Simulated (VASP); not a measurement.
CuS:

```
Cu S
1.0
     3.43555    0.00000    0.00000
    -1.71777    2.97527    0.00000
     0.00000    0.00000    3.35293
Cu S
1 1
Direct
  0.00000 0.00000 0.00000
  0.66667 0.33333 0.50000
```

Measurements of this composition are mostly on another form, of space group No. 194.

Base run:

| Property | Result |
| --- | --- |
| Program | VASP 6.6.1 |
| Functional | r2SCAN |
| Potentials or basis | VASP PAW PBE potentials, release 64 (Cu, S) |
| Cutoff | 520 eV |
| k mesh | 6 × 6 × 6 |
| Occupations | gaussian, width 0.05 eV |
| Spin | collinear spin, zero start |
| Starting moments | [0.0, 0.0] μB |
| Hubbard terms | Cu d U = 7 eV |

Its results: band gap on the k mesh none (metal or under the smearing width); pressure -10.3 GPa; net moment 0.00 μB per cell.

The run is repeated on the same cell with these changes: spin from collinear spin, zero start to collinear spin, random start; moments at the start from [0.0, 0.0] to [-0.33, 0.0]. What comes out?

Band gap on the k mesh none (metal or under the smearing width); pressure -10.2 GPa; net moment -0.27 μB per cell; site moments Cu -0.07; S -0.15 μB.

Caveats: the PAW data sets were made with another functional, which shifts forces and pressure a little.

Not every run made on this cell is shown here.

Timing: two timed runs behind this (r2SCAN+U single point; inputs of 2 atoms) took 2 min of wall time each, on one MPI rank of Intel Xeon 6975P-C (Granite Rapids). Launch command: `mpirun -np 1 vasp_std > vasp.out`. The hosts were shared with other jobs, which can slow a run.
